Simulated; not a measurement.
Theory: DFT PBE, scalar-relativistic, plane waves, PAW, and for the lanthanide a 4f-in-core norm-conserving potential. Each cell gets a short relaxation within its symmetry: 660 eV, a coarse mesh through Γ, smearing of 0.2 eV, at most 16 steps to 0.08 eV/Å and 0.8 GPa. No spin polarisation. Energies are free energies per atom, good to about 0.1 eV/atom between metallic cells, end volumes are rough, and groups of ends are read at 0.1 Å.

Two unrelaxed guesses for Nd2H3:

A.

```
CELL_PARAMETERS angstrom
2.34901 1.35620 4.85139
-2.34901 1.35620 4.85139
0.00000 -2.71241 4.85139
ATOMIC_POSITIONS crystal
Nd 0.43930 0.43930 0.43930
Nd 0.66697 0.66697 0.66697
H 0.71961 0.27867 0.71961
H 0.71961 0.71961 0.27867
H 0.27867 0.71961 0.71961
```

B.

```
CELL_PARAMETERS angstrom
1.60374 0.92592 7.77576
-1.60374 0.92592 7.77576
0.00000 -1.85184 7.77576
ATOMIC_POSITIONS crystal
Nd 0.61192 0.61192 0.61192
Nd 0.38808 0.38808 0.38808
H 0.77942 0.77942 0.77942
H 0.22058 0.22058 0.22058
H 0.00000 0.00000 0.00000
```

Question: Which is lower as given, and which after relaxing?

Answer: As given, B is lower by 0.57 eV/atom. Relaxed, B is lower by 0.48 eV/atom, so the order holds. A goes from R3m at 18.5 Å³/atom to R3m at 21.0 Å³/atom and gains 0.49 eV/atom. B goes from R-3m at 13.9 Å³/atom to R-3m at 16.0 Å³/atom and gains 0.40 eV/atom. The closest pair in A goes from Nd–H at 1.82 Å to Nd–H at 2.12 Å. The closest pair in B goes from Nd–H at 2.25 Å to Nd–H at 2.32 Å. At the end: counting H atoms around Nd (those within 1.25 times the shortest such distance or 1.15 times the sum of covalent radii, 1.27 where that leaves under three; a plus sign parts nearer from farther groups), A has Nd 3 and B has Nd 3+3. The lowest end among all the guesses of this search lies 0.19 eV/atom under the better of the two.

With hydrogen, zero-point motion can shift such differences by 10 meV/atom or more.

The lanthanide is trivalent by construction, without f bands, f moments or other valences.

Of two of the runs behind this (PBE cell relaxation; inputs of 5 atoms), the shorter took 34 s of wall time and the longer 50 s, on one thread of Arm Neoverse V1. Launch command: `dft run input.yaml --threads 1 --pin off --max-ram 2816MiB --backend cpu --events-out ev --progress --plain --runs-dir out`. The hosts were shared, so the times are rough. The program was a development build.
